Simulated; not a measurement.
**Run, TiCl₂**

The input, for the program (plane waves, PAW):

```yaml
crystal:
  lattice:
    - [3.516294, 0.0, 0.0]
    - [-1.758147, 3.045203, 0.0]
    - [0.0, 0.0, 6.290377]
  atoms:
    - { symbol: Cl, position: [0.3333, 0.6667, 0.25] }
    - { symbol: Cl, position: [0.6667, 0.3333, 0.75] }
    - { symbol: Ti, position: [0.0, 0.0, 0.0] }
  symmetry: { tolerance: 0.0003 }
kpoints:
  mp_grid: { grid: [11, 11, 6], shift: [0, 0, 0] }
  band_path:
    path:
      - [0.0, 0.0, 0.0]
      - [0.5, 2.5e-07, 0.0]
      - [0.33333333, 0.33333359, 0.0]
      - [0.0, 0.0, 0.0]
      - [0.0, 0.0, 0.5]
      - [0.5, 2.5e-07, 0.5]
      - [0.33333333, 0.33333359, 0.5]
      - [0.0, 0.0, 0.5]
      - [0.5, 2.5e-07, 0.5]
      - [0.5, 2.5e-07, 0.0]
      - [0.33333333, 0.33333359, 0.5]
    npoints: 6
magnetization:
  spin_polarized: false
scf:
  occupations: { method: fermi_dirac, width: 0.0654 }
  lower_state_search: "off"
  max_iter: 200
hamiltonian:
  pseudopotentials: { kind: paw }
  xc: pbe
basis:
  ecutwfc: 420
  fft_grid_basis: typed
output:
  forces: true
  stress: true
  eigenvalues: true
  bader: true
  populations: true
  elf: true
  write_potential: true
  volumetric_format: npy
  dos:
    e_range: [-12, 8]
    de: 0.05
    projected: { site_lists: { Cl: [Cl], Ti: [Ti] } }
checkpoint:
  read: saved_state
```

The saved state is an earlier solution for the same cell, perhaps on another mesh. 

Excerpt of what it printed:

```
Free energy (F): -4662.7398 eV
Harris-Foulkes:  -4662.7398 eV  (|F-HF|=1.72e-9)
Internal energy: -4662.6965 eV  (E = F + TS)
E sigma→0 (E₀):  -4662.7181 eV
Entropy (-TS):   -0.0433 eV (-14.441 meV/atom)
Fermi energy:    7.3531 eV
--- Forces (eV/Å), atoms counted from 1 ---
  atom   1  Cl     0.0000     0.0000    -0.6878
  atom   2  Cl     0.0000     0.0000     0.6878
  atom   3  Ti     0.0000     0.0000     0.0000
--- Stress (GPa, compression-positive) ---
       -6.5605       0.0000       0.0000
        0.0000      -6.5605       0.0000
        0.0000       0.0000      -3.7971
  P = ⅓ Tr σ = -5.6393 GPa (-56.393 kbar)
--- Löwdin populations: 3 sites ---
  site symbol       q [e]
     0     Cl      7.2850
     1     Cl      7.2850
     2     Ti     11.2799
  spilling = 0.0058 (of n_electrons = 26.0000)
--- Bader charges: 3 sites ---
  site symbol  charge [e]  shift [e]
     0     Cl     -0.7464     0.0000
     1     Cl     -0.7464     0.0000
     2     Ti      1.4929     0.0001
```

Absolute energies hang on the potentials; compare differences alone.

Origin: a known structure type with other elements, at an estimated volume, so it need not be a known compound. Caveats: many states at the Fermi level without spin polarisation, so a magnetic state may lie lower.

Timing: the run behind this (3 atoms in its input) needed 25 s (wall time) on one thread (processor not recorded). The program was a development build.
